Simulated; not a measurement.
The elements of this relaxed trial crystal are hidden behind letters.

```
lattice vectors (Å)
   4.1334    0.0000    0.0000
   0.0000    4.9195    0.0000
   0.0000    0.0000    6.3692
fractional positions
X 0.5000 0.0000 0.0523
X 0.5000 0.5000 0.4601
Z 0.0000 0.5000 0.1277
Z 0.0000 0.5000 0.7933
Z 0.0000 0.0000 0.7386
```

All numbers below come from DFT PBE, scalar-relativistic, plane waves, PAW. The final run on the 5-atom cell used 420 eV, a Γ-centred 10×8×6 mesh, 0.10 eV smearing and no spin polarisation.

```
Space group                               : Pmm2 (No. 25)
Conventional cell                         : a = 4.133 Å, b = 4.920 Å, c = 6.369 Å
Volume per atom                           : 25.90 Å³
Density                                   : 4.18 g/cm³
Formation energy                          : +0.01 eV/atom
Gap on the 10×8×6 mesh of the 5-atom cell : 0 eV (a metal)
```

Energies are uncorrected and count from the elements' standard states at the same level.

Problem. X is a p-block element of period 5 and Z is a p-block element of period 3. Which elements are they?

Solution. X = In, Z = S, so the formula is In2S3. Density times volume gives a mean mass of 4.18 × 25.90/1.6605 = 65.2 u per atom, and this set has 65.2 u. Among the elements that the hints allow, noble gases aside, only these give it. In on its first site is surrounded by 2 S at 2.87 Å, 4 S at 3.25 Å, 2 In at 3.58 Å and 4 S at 3.61 Å; around In on its second site lie 4 S at 2.96 Å, 2 In at 3.58 Å and 4 S at 3.67 Å; S on its first site has 1 S at 2.13 Å, 2 In at 2.96 Å and 4 In at 3.25 Å; 2 more sites not described.

Symmetry constrained the relaxation, so the result can be a saddle point.

Wall-clock times with 5 atoms in the input, where recorded: PBE single point, 5.9 s; PBE cell relaxation (2 runs), 1.8 to 3.4 min each. They ran on one thread of Intel Xeon at 2.8 GHz (Skylake/Cascade Lake). Launch command: `dft run input.yaml --threads 1 --pin off --max-ram 2560MiB --backend cpu --events-out ev --progress --plain --runs-dir out`. This isn't a like-for-like benchmark. The hosts were shared with other jobs. The program was a development build.
